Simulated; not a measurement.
LiCl (rocksalt), relaxed with r2SCAN, was run under altered settings. All numbers are computed, without spin polarisation but where a row says otherwise.

```yaml
crystal:
  lattice:
    - [0.00000, 2.55604, 2.55604]
    - [2.55604, 0.00000, 2.55604]
    - [2.55604, 2.55604, 0.00000]
  atoms:
    - { symbol: Li, position: [0.00000, 0.00000, 0.00000] }
    - { symbol: Cl, position: [0.50000, 0.50000, 0.50000] }
```

The base run's other keys:
```yaml
kpoints:
  mp_grid: { grid: [4, 4, 4] }
hamiltonian:
  xc: hse06
scf:
  occupations: { method: fixed }
  n_extra_bands: 4
```

It takes 10 iterations with 645 plane waves at 420 eV and 8 k points, and leaves a mean stress of +0.17 GPa. The gap over this mesh is 7.790 eV.

Outcomes, with energy and stress as changes against the base:
```tsv
setting	outcome	ΔF (meV/atom)	Δ mean stress (GPa)	gap on the mesh (eV)	iterations
PBE hybrid, exx coeff 0.15, omega 0.1 1/Å	converged	–	+0.2	7.436	9
scf.exx.ecutfock_ratio: 1	converged	+0.1	0.0	7.790	9
PBE hybrid, exx coeff 0.2, omega 0.5 1/Å	converged	–	+0.3	6.995	9
PBE hybrid, exx coeff -0.2, unscreened	refused	–	–	–	–
hamiltonian.dispersion: d3bj	converged	-247	-2.4	7.790	10
basis.ecutwfc: 750	converged	-0.3	0.0	7.790	9
```
A dash marks a value that wasn't obtained or can't be compared. Stress is positive in compression.

- PBE hybrid, exx coeff 0.15, omega 0.1 1/Å. That is 15 % exact exchange, screened with ω = 0.1 1/Å, against HSE06's 25 % screened at 0.208 1/Å. The mean stress moves by +0.2 GPa and the gap on the mesh by -0.354 eV (to 7.436). Totals of different functionals aren't comparable. The program warns that on this mesh the truncation of the exchange isn't bounded, so part of the change can be an error of the mesh.
- PBE hybrid, exx coeff 0.2, omega 0.5 1/Å. That is 20 % exact exchange, screened with ω = 0.5 1/Å, against HSE06's 25 % screened at 0.208 1/Å. The mean stress moves by +0.3 GPa and the gap on the mesh by -0.796 eV (to 6.995). Totals of different functionals aren't comparable.
- PBE hybrid, exx coeff -0.2, unscreened. The program doesn't start. Error: invalid value for `hamiltonian.xc.exx.coeff`: must be finite and in (0, 1]; got -0.2
- hamiltonian.dispersion: d3bj. The free energy moves by -247 meV an atom, the mean stress by -2.4 GPa and the gap on the mesh by 0.000 eV (to 7.790). A pairwise correction adds to energy, forces and stress and leaves the bands alone.

Within 1 meV an atom, 0.1 GPa and 0.005 eV of the base stay: scf.exx.ecutfock_ratio: 1; basis.ecutwfc: 750.

The stress of a hybrid is loosely converged in these runs.

The meshes of the hybrids are coarse, so their gaps aren't converged to the digits shown.

Cost: 6 of the runs behind this (inputs of 2 atoms) took 14 to 24 s of wall time each (median 18 s), on 4 threads (processor not recorded). Among them: HSE06 single point, 18 s. Launch command: `dft run input.yaml --threads 4 --pin off --max-ram 3686MiB --backend cpu --events-out ev --progress --plain --runs-dir out`. The program was a development build.
